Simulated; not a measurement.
# La2MgGeO6: a short molecular-dynamics run

A trajectory of La2MgGeO6, a distorted structure with 10 atoms that was not relaxed first: 60 steps of 1 fs under a Nosé-Hoover thermostat at 300 K.

Method: DFT PBE, plane waves, PAW, scalar-relativistic, no spin polarisation.

### 1 Starting point

The cell holds 10 atoms (GeLa2MgO6): a = 5.548 Å, b = 5.547 Å, c = 5.541 Å, α = 60.54°, β = 60.48°, γ = 60.50°.

As a file:

```xyz
10
Lattice="2.7955 1.6146 4.5123 -2.7939 1.6168 4.5105 0.0028 -3.2221 4.5081" Properties=species:S:1:pos:R:3 pbc="T T T"
La    0.0805   -0.0123   10.0471
Ge    0.0256   -0.2100    6.6616
Mg    2.7219    1.3840    4.6971
O     1.1076   -1.0101    7.8443
O     0.3926    1.5167    7.7838
O    -1.5838   -0.6514    7.7609
O    -0.4228   -1.3957    5.6847
O     1.4921    0.6432    5.6979
O    -1.0440    0.8760    5.8755
La   -0.0301    0.0149    3.2507
```

### 2 Dynamics

File input.yaml:

```yaml
crystal:
  lattice:
    - [2.795475, 1.61456, 4.512293]
    - [-2.793887, 1.616834, 4.510493]
    - [0.002763, -3.222145, 4.50808]
  atoms:
    - { symbol: La, position: [0.754379, 0.726729, 0.746477] }
    - { symbol: Ge, position: [0.474348, 0.465969, 0.536694] }
    - { symbol: Mg, position: [0.97664, 0.003009, 0.061364] }
    - { symbol: O, position: [0.672487, 0.27722, 0.789575] }
    - { symbol: O, position: [0.801303, 0.661487, 0.262747] }
    - { symbol: O, position: [0.22186, 0.789552, 0.709518] }
    - { symbol: O, position: [0.199471, 0.35161, 0.709537] }
    - { symbol: O, position: [0.753846, 0.220506, 0.288757] }
    - { symbol: O, position: [0.337236, 0.711352, 0.254048] }
    - { symbol: La, position: [0.235983, 0.247121, 0.237625] }
kpoints:
  mp_grid: { grid: [3, 3, 3] }
magnetization:
  spin_polarized: false
scf:
  occupations: { method: cold, width: 0.15 }
hamiltonian:
  pseudopotentials: { kind: paw, source: dft }
  xc: pbe
basis:
  ecutwfc: 420
md:
  timestep: 1.0
  n_steps: 60
  ensemble: nvt_nose_hoover
  temperature: 300.0
  initial_velocities: maxwell_boltzmann
  seed: 876525
accuracy: high
```

On the command line:

```console
dft run input.yaml --threads 2 --pin off --max-ram 2560MiB --backend cpu --events-out ev --progress --plain --runs-dir out
```

The log of the run, cut to the lines that bear on the results:

```text
Warning: md: disabling space-group detection — thermal motion breaks the input geometry's symmetry, so no spatial operation reduces the k-mesh or symmetrises the density; time reversal is kept, so that k and −k are solved as one point where they differ and the mesh holds both, and exact [...]
Warning: basis.ecutwfc = 420 eV is below the records' recommended 930 eV, and the density's cutoff is lower with it unless basis.ecutrho_ratio is high enough to keep the records' density cutoff: compare with a run at a higher cutoff
Warning: RAYON_NUM_THREADS=2 ignored (pool sized by the plan → 2); use --threads N
[...]
Pseudopotentials: kind: paw
Pseudopotential: La, paw, valence charge 11, recommended cutoff 600 eV (normal), La.paw
Pseudopotential: Ge, paw, valence charge 14, recommended cutoff 820 eV (normal), Ge.paw
Pseudopotential: Mg, paw, valence charge 10, recommended cutoff 620 eV (normal), Mg.paw
Pseudopotential: O, paw, valence charge 6, recommended cutoff 930 eV (normal), O.paw
Functional definition: PBE
[...]
Crystal: 10 atoms, lattice volume = 121.960 Å³
Basis set: ecut = 420 eV, 2407 PW (Γ), exchange–correlation on 96×96×96 points (8 copies of the dense FFT grid, shifted against one another)
Bands: 51, of which v1, the nominal top of the filled ones, is band 41 counted from 1 (40 counted from 0)
Symmetry: 1 space group operations
k-points: 14 of 27 (time reversal used)
[...]
SCF iter   1: F=—  HF=-22179.277717 eV  |F-HF|=—  |Δ(HF+E_count)|=         —  Δρ=9.94e-2  dr2=1.14e1  ethr=3.10e-3  ⟨swp⟩=4.1  Hψ=2883  notcnv=0
[...]
md step     0: t =     0.00 fs  T =   300.0 K  F+E_penalty+E_count = -22176.45257550 eV  E_kin = 0.349002 eV  conserved = -22176.10357350 eV  (13 SCF iters)
[...]
md step     2: t =     2.00 fs  T =   451.4 K  F+E_penalty+E_count = -22176.63033679 eV  E_kin = 0.525177 eV  conserved = -22176.10514549 eV  (7 SCF iters)
[...]
md step     4: t =     4.00 fs  T =   920.2 K  F+E_penalty+E_count = -22177.18030923 eV  E_kin = 1.070448 eV  conserved = -22176.10939325 eV  (8 SCF iters)
[...]
md step     6: t =     6.00 fs  T =  1485.1 K  F+E_penalty+E_count = -22177.84410254 eV  E_kin = 1.727717 eV  conserved = -22176.11269712 eV  (3 SCF iters)
[...]
md step     8: t =     8.00 fs  T =  1952.2 K  F+E_penalty+E_count = -22178.39936266 eV  E_kin = 2.271014 eV  conserved = -22176.11373887 eV  (4 SCF iters)
md step     9: t =     9.00 fs  T =  2117.9 K  F+E_penalty+E_count = -22178.60213516 eV  E_kin = 2.463824 eV  conserved = -22176.11362176 eV  (4 SCF iters)
```

### 3 The log goes on

The log, continued, cut to the lines that bear on the results:

```text
md step    10: t =    10.00 fs  T =  2234.5 K  F+E_penalty+E_count = -22178.75126080 eV  E_kin = 2.599453 eV  conserved = -22176.11328127 eV  (9 SCF iters)
[...]
md step    22: t =    22.00 fs  T =  1442.3 K  F+E_penalty+E_count = -22178.18875029 eV  E_kin = 1.677902 eV  conserved = -22176.10877043 eV  (4 SCF iters)
[...]
md step    34: t =    34.00 fs  T =  1419.2 K  F+E_penalty+E_count = -22178.53733618 eV  E_kin = 1.651061 eV  conserved = -22176.11147385 eV  (4 SCF iters)
[...]
md step    46: t =    46.00 fs  T =   676.2 K  F+E_penalty+E_count = -22177.94363166 eV  E_kin = 0.786611 eV  conserved = -22176.10896962 eV  (3 SCF iters)
[...]
md step    58: t =    58.00 fs  T =  1079.1 K  F+E_penalty+E_count = -22178.57784093 eV  E_kin = 1.255308 eV  conserved = -22176.11115704 eV  (4 SCF iters)
[...]
Step filling:    the computed levels leave a gap of 3.6523 eV = 24.3 smearing widths at the electron count; against every level under it full and every level over it empty, smearing changes F+E_penalty+E_count by -3.51e-68 meV and its σ→0 estimate by -1.26e-64 meV
[...]
--- Forces (eV/Å), atoms counted from 1 ---
  atom   1  La     0.37563899     1.09553070    -0.04706712
  atom   2  Ge     0.44339355    -1.98757500    -1.15973867
  atom   3  Mg    -0.14766231    -1.65162151     3.15980947
  atom   4  O     -1.39073466     1.11388002    -0.47005667
  atom   5  O     -0.25766887    -0.24371375    -0.66117888
  atom   6  O      1.58212308     0.89296500    -0.10177671
  atom   7  O      0.18555935    -1.24325464    -0.88085435
  atom   8  O      0.47144992     1.03165151     0.41113976
[...]
--- Band table (eV; the first three rows and the last of 14) ---
[...]
--- MD trajectory: 60 steps, t = 0.0 → 60.0 fs ---
  final state: T = 1064.1 K   F+E_penalty+E_count = -22178.59133080 eV   E_kin = 1.237865 eV
  conserved energy: peak-to-peak 1.017e-2 eV (1.017e-3 eV/atom) over 60.0 fs
```

Wall time 3.3 min (2 threads of an Arm CPU, shared host); peak memory 0.47 GiB.

### 4 What the atoms did

The trajectory, every 3 steps (energies from step 0); msd is the mean square displacement from the start, the centre of mass held:

```csv
time (fs),T (K),potential energy change (meV/atom),conserved energy change (meV/atom),msd Mg (Å²),msd O (Å²),msd Ge (Å²),msd La (Å²)
0.0,300,0.0,0.00,0.000,0.000,0.000,0.000
3.0,659,-42.1,-0.36,0.000,0.001,0.000,0.000
6.0,1485,-139.2,-0.91,0.002,0.004,0.000,0.000
9.0,2118,-215.0,-1.00,0.008,0.014,0.001,0.000
12.0,2330,-244.9,-0.88,0.020,0.030,0.003,0.001
15.0,2203,-238.6,-0.77,0.041,0.053,0.006,0.001
18.0,1884,-211.7,-0.66,0.069,0.078,0.011,0.001
21.0,1537,-181.5,-0.55,0.104,0.103,0.016,0.002
24.0,1307,-164.1,-0.49,0.142,0.122,0.023,0.002
27.0,1256,-167.0,-0.53,0.182,0.136,0.031,0.003
30.0,1333,-185.2,-0.64,0.222,0.143,0.040,0.004
33.0,1413,-204.4,-0.76,0.260,0.146,0.049,0.004
36.0,1380,-210.5,-0.84,0.295,0.145,0.059,0.005
39.0,1182,-196.1,-0.81,0.325,0.143,0.068,0.005
42.0,891,-168.6,-0.66,0.350,0.139,0.078,0.006
45.0,693,-149.9,-0.54,0.367,0.131,0.085,0.007
48.0,716,-156.1,-0.61,0.376,0.120,0.091,0.007
51.0,881,-179.1,-0.75,0.377,0.106,0.095,0.008
54.0,1026,-200.2,-0.80,0.368,0.093,0.097,0.008
57.0,1079,-211.0,-0.77,0.348,0.082,0.097,0.009
60.0,1064,-213.9,-0.72,0.318,0.073,0.095,0.009
```

time (fs), T (K) and a bar:
```
      0.0        300 
      3.0        659 #####
      5.0       1205 #############
      8.0       1952 #########################
     10.0       2234 #############################
     13.0       2319 ##############################
     16.0       2110 ###########################
     18.0       1884 ########################
     21.0       1537 ##################
     23.0       1365 ################
     26.0       1255 ##############
     29.0       1300 ###############
     31.0       1366 ################
     34.0       1419 #################
     37.0       1332 ###############
     39.0       1182 #############
     42.0        891 #########
     44.0        737 ######
     47.0        685 ######
     50.0        821 ########
     52.0        937 #########
     55.0       1054 ###########
     57.0       1079 ############
     60.0       1064 ###########
```

### 5 Positions and forces

Positions (Å) and forces (eV/Å):

```xyz
10
Lattice="2.795 1.615 4.512 -2.794 1.617 4.510 0.003 -3.222 4.508" Properties=species:S:1:pos:R:3:forces:R:3 pbc="T T T" time_fs=8.0 T=1952 dE=-1.9468
La    0.071   -0.028   10.051   -0.921   -0.440    0.351
Ge    0.037   -0.185    6.665   -0.682    3.117    2.151
Mg    2.772    1.388    4.647    1.746    1.904   -2.611
O     1.083   -1.051    7.884    0.535   -0.936   -0.209
O     0.424    1.520    7.866   -0.394   -0.130    0.882
O    -1.611   -0.643    7.813    0.025    0.428    0.715
O    -0.470   -1.521    5.633    1.758   -1.943   -1.317
O     1.529    0.629    5.735   -0.955   -2.028    0.361
O    -1.124    0.977    5.822   -0.927    1.195   -1.206
La   -0.023    0.024    3.241   -0.186   -1.166    0.883
10
Lattice="2.795 1.615 4.512 -2.794 1.617 4.510 0.003 -3.222 4.508" Properties=species:S:1:pos:R:3:forces:R:3 pbc="T T T" time_fs=15.0 T=2203 dE=-2.3855
La    0.060   -0.042   10.056   -0.622   -0.131    0.122
Ge    0.046   -0.138    6.686   -1.032    1.107    1.093
Mg    2.852    1.431    4.550   -0.684    1.185   -0.847
O     1.079   -1.116    7.914   -0.127   -0.305   -0.871
O     0.439    1.520    7.964   -0.723   -1.225   -0.572
O    -1.633   -0.623    7.880    1.302    0.998   -1.249
O    -0.468   -1.712    5.530    1.298    1.674    1.301
O     1.532    0.554    5.778   -0.659   -1.267   -0.381
O    -1.228    1.108    5.734    1.272   -0.816    0.806
La   -0.018    0.028    3.237   -0.025   -1.219    0.599
10
Lattice="2.795 1.615 4.512 -2.794 1.617 4.510 0.003 -3.222 4.508" Properties=species:S:1:pos:R:3:forces:R:3 pbc="T T T" time_fs=22.0 T=1442 dE=-1.7362
La    0.048   -0.057   10.061   -0.059    0.093   -0.150
Ge    0.047   -0.086    6.714   -1.119   -0.107    0.925
Mg    2.916    1.494    4.439   -2.141    0.042   -0.098
O     1.074   -1.187    7.919   -0.256    0.160   -0.863
O     0.433    1.486    8.044   -0.712   -1.562   -1.318
O    -1.618   -0.575    7.910    2.078    1.501   -2.481
O    -0.429   -1.850    5.467   -0.076    3.292    2.486
O     1.516    0.445    5.810   -0.267   -0.340   -0.798
O    -1.292    1.212    5.672    2.459   -1.835    2.022
La   -0.013    0.027    3.234    0.094   -1.244    0.275
10
Lattice="2.795 1.615 4.512 -2.794 1.617 4.510 0.003 -3.222 4.508" Properties=species:S:1:pos:R:3:forces:R:3 pbc="T T T" time_fs=30.0 T=1333 dE=-1.8518
La    0.034   -0.072   10.066    0.340    0.285   -0.376
Ge    0.040   -0.032    6.751   -1.374   -0.890    0.654
Mg    2.939    1.562    4.319   -1.705   -0.464    0.634
O     1.061   -1.257    7.897    0.295    0.461   -0.314
O     0.404    1.401    8.085   -0.270   -0.375   -1.251
O    -1.534   -0.476    7.860    1.206    0.528   -1.900
O    -0.391   -1.886    5.483   -0.737    3.147    2.259
O     1.491    0.320    5.815    0.283    0.635   -1.052
O    -1.281    1.260    5.670    1.891   -2.119    1.316
La   -0.007    0.022    3.232    0.071   -1.208    0.031
10
Lattice="2.795 1.615 4.512 -2.794 1.617 4.510 0.003 -3.222 4.508" Properties=species:S:1:pos:R:3:forces:R:3 pbc="T T T" time_fs=38.0 T=1265 dE=-2.0307
La    0.023   -0.085   10.069    0.473    0.450   -0.453
Ge    0.023    0.011    6.789    0.194   -1.011   -1.158
Mg    2.920    1.615    4.225   -0.756   -0.127    1.708
O     1.061   -1.305    7.865    1.116    0.648    0.402
O     0.369    1.311    8.077    0.662    1.559   -0.684
O    -1.419   -0.371    7.750   -1.978   -1.805    0.667
O    -0.380   -1.808    5.576   -0.520    1.219    0.584
O     1.477    0.227    5.784    0.278    1.272   -0.679
O    -1.202    1.230    5.714    0.549   -1.168   -0.339
La   -0.002    0.011    3.231   -0.018   -1.035   -0.048
10
Lattice="2.795 1.615 4.512 -2.794 1.617 4.510 0.003 -3.222 4.508" Properties=species:S:1:pos:R:3:forces:R:3 pbc="T T T" time_fs=45.0 T=693 dE=-1.4989
La    0.016   -0.094   10.070    0.487    0.616   -0.432
Ge    0.011    0.040    6.812    2.629   -1.021   -3.733
Mg    2.888    1.654    4.181   -0.231   -0.233    2.228
O     1.092   -1.324    7.849    1.121    0.755    0.632
O     0.359    1.282    8.051    1.250    2.602    0.217
O    -1.383   -0.335    7.678   -4.888   -2.919    3.204
O    -0.387   -1.705    5.673   -0.366   -0.444   -0.746
O     1.474    0.189    5.737    0.341    1.540   -0.199
O    -1.120    1.169    5.743   -0.344   -0.199   -1.185
La    0.003    0.000    3.229    0.001   -0.697    0.013
10
Lattice="2.795 1.615 4.512 -2.794 1.617 4.510 0.003 -3.222 4.508" Properties=species:S:1:pos:R:3:forces:R:3 pbc="T T T" time_fs=52.0 T=937 dE=-1.8705
La    0.010   -0.100   10.069    0.453    0.849   -0.303
Ge    0.013    0.060    6.813    0.925   -1.887   -2.483
Mg    2.853    1.687    4.182    0.143   -0.693    2.557
O     1.152   -1.320    7.852    0.013    0.982    0.241
O     0.384    1.325    8.030    0.886    1.775    0.158
O    -1.473   -0.379    7.693   -1.798   -1.590    1.974
O    -0.405   -1.618    5.745   -0.209   -1.205   -1.162
O     1.481    0.196    5.686    0.551    1.482    0.130
O    -1.051    1.104    5.738   -1.003    0.511   -1.290
La    0.007   -0.014    3.228    0.040   -0.223    0.178
10
Lattice="2.795 1.615 4.512 -2.794 1.617 4.510 0.003 -3.222 4.508" Properties=species:S:1:pos:R:3:forces:R:3 pbc="T T T" time_fs=60.0 T=1064 dE=-2.1388
La    0.006   -0.104   10.067    0.376    1.096   -0.047
Ge    0.024    0.067    6.795    0.443   -1.988   -1.160
Mg    2.817    1.705    4.243   -0.148   -1.652    3.160
O     1.214   -1.282    7.860   -1.391    1.114   -0.470
O     0.437    1.428    8.009   -0.258   -0.244   -0.661
O    -1.631   -0.476    7.774    1.582    0.893   -0.102
O    -0.430   -1.564    5.784    0.186   -1.243   -0.881
O     1.508    0.255    5.636    0.471    1.032    0.411
O    -1.011    1.052    5.690   -1.385    0.858   -0.637
La    0.012   -0.030    3.228    0.123    0.135    0.387
```

### 6 What came out

```
                              quantity                                     value
                                length                          60 steps of 1 fs
      temperature, first and last step                            300 and 1064 K
              temperature, second half           mean 1052 K, from 676 to 1419 K
         potential energy, second half              -188 meV/atom from the start
largest change of the conserved energy                             1.02 meV/atom
 mean square displacement, second half  Mg 0.332, O 0.121, Ge 0.078, La 0.007 Å²
```

What this shows: Against a set 300 K the second half averages 1052 K with a spread of 243 K (in equilibrium 10 atoms would scatter by about 82 K, over a far longer run); the potential energy of that half lies 188 meV/atom under the start, so the atoms have moved to lower-lying arrangements, and the energy set free heats the cell. The conserved energy strays from its start by at most 1.02 meV/atom, 0.7 % of the mean kinetic energy, which is good for a step of 1 fs. The farthest move is 0.61 Å against a mean nearest distance of 1.8 Å: a large displacement, and the run is too short to tell whether atoms leave their places. Settings off the usual here: hamiltonian.pseudopotentials, accuracy. A run of 60 fs with 10 atoms shows the motion but fixes no equilibrium value. The cutoff lies under what these potentials recommend, so forces and energies are not converged in the basis. The k-mesh is coarse.
